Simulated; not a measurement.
The calculation used an electronic-structure code, DFT PBE, scalar-relativistic, plane waves, PAW. Settings: cutoff 420 eV, Γ-centred meshes spaced at most about 0.3 Å⁻¹, and about 0.25 Å⁻¹ or finer for metals (2π included), Gaussian smearing. No spin polarisation in the final relaxations.

These are static total energies at zero pressure. All come from trial cells, and lower structures may exist.

Question: Which of these relaxed structures of SiTe₄H is the lowest in energy?
1.

Space group P-6m2 (No. 187). a = 7.759 Å, b = 7.759 Å, c = 3.831 Å, α = 90.00°, β = 90.00°, γ = 120.00°
| atom | site | symmetry | x | y | z |
| --- | --- | --- | --- | --- | --- |
| Si | 1a | -6m2 | 0.0000 | 0.0000 | 0.0000 |
| Te | 1c | -6m2 | 0.3333 | 0.6667 | 0.0000 |
| Te | 3k | mm2 | 0.6968 | 0.8484 | 0.5000 |
| H | 1e | -6m2 | 0.6667 | 0.3333 | 0.0000 |

2.

Space group P6/mmm (No. 191). a = 5.416 Å, b = 5.416 Å, c = 6.122 Å, α = 90.00°, β = 90.00°, γ = 120.00°
| atom | site | symmetry | x | y | z |
| --- | --- | --- | --- | --- | --- |
| Si | 1b | 6/mmm | 0.0000 | 0.0000 | 0.5000 |
| Te | 4h | 3m. | 0.3333 | 0.6667 | 0.7393 |
| H | 1a | 6/mmm | 0.0000 | 0.0000 | 0.0000 |

3.

Space group P-6m2 (No. 187). a = 3.674 Å, b = 3.674 Å, c = 12.332 Å, α = 90.00°, β = 90.00°, γ = 120.00°
```csv
atom,site,symmetry,x,y,z
Si,1a,-6m2,0.0000,0.0000,0.0000
Te,2h,3m.,0.3333,0.6667,0.1505
Te,2g,3m.,0.0000,0.0000,0.3875
H,1d,-6m2,0.3333,0.6667,0.5000
```

4.

Space group R-3m:H (No. 166). a = 5.471 Å, b = 5.471 Å, c = 16.314 Å, α = 90.00°, β = 90.00°, γ = 120.00°
```tsv
atom	site	symmetry	x	y	z
Si	3a	-3m	0.0000	0.0000	0.0000
Te	6c	3m	0.0000	0.0000	0.8284
Te	6c	3m	0.6667	0.3333	0.7119
H	3b	-3m	0.6667	0.3333	0.8333
```

Answer: 4. It has space group R-3m (No. 166); the next, 3, with Si and H ordered on 2H molybdenite sites, space group P-6m2 (No. 187), lies 43 meV/atom higher. Counting Si or Te atoms around H (for each partner element, those within 1.25 times its shortest distance or 1.15 times the sum of covalent radii, where it is the nearest in units of that sum or under 1.3; the shortest distance is added where it is long for a bond), the lowest has H 2 and the next has H 6 from 2.5 Å. The next holds Te–Te pairs (shortest 2.77 Å); in the lowest the shortest Te–Te distance is 3.16 Å, near bonding range too. Even the lowest lies +0.43 eV/atom against the elements.

Weakly bound directions are ill-defined at this level, which has no dispersion term (P-6m2 at 24.0 Å³/atom), and this can change margins and order among such cells. These runs have no spin–orbit coupling, which can matter for Te. In R-3m, P-6m2 at 24.0 Å³/atom, P-6m2 at 33.3 Å³/atom, P6/mmm an odd number of electrons in the primitive cell allows no gap without spin; a larger cell or a magnetic state could open one. With hydrogen, zero-point motion can shift such differences by 10 meV/atom or more. A magnetic state wasn't ruled out in cells without spin, among them R-3m, P-6m2 at 24.0 Å³/atom, P-6m2 at 33.3 Å³/atom, P6/mmm. Cells relaxed within their symmetry can be saddle points. Some structure types and database cells were kept out of the candidates from the start, so a known form may be missing.

Run times: 4 of the runs behind this (PBE cell relaxation; inputs of 6 atoms) took 2.9 to 5.2 min of wall time each, on one thread of Intel Xeon at 2.7 GHz. Launch command: `dft run input.yaml --threads 1 --pin off --max-ram 2560MiB --backend cpu --events-out ev --progress --plain --runs-dir out`. The hosts were shared with other jobs. The program was a development build.
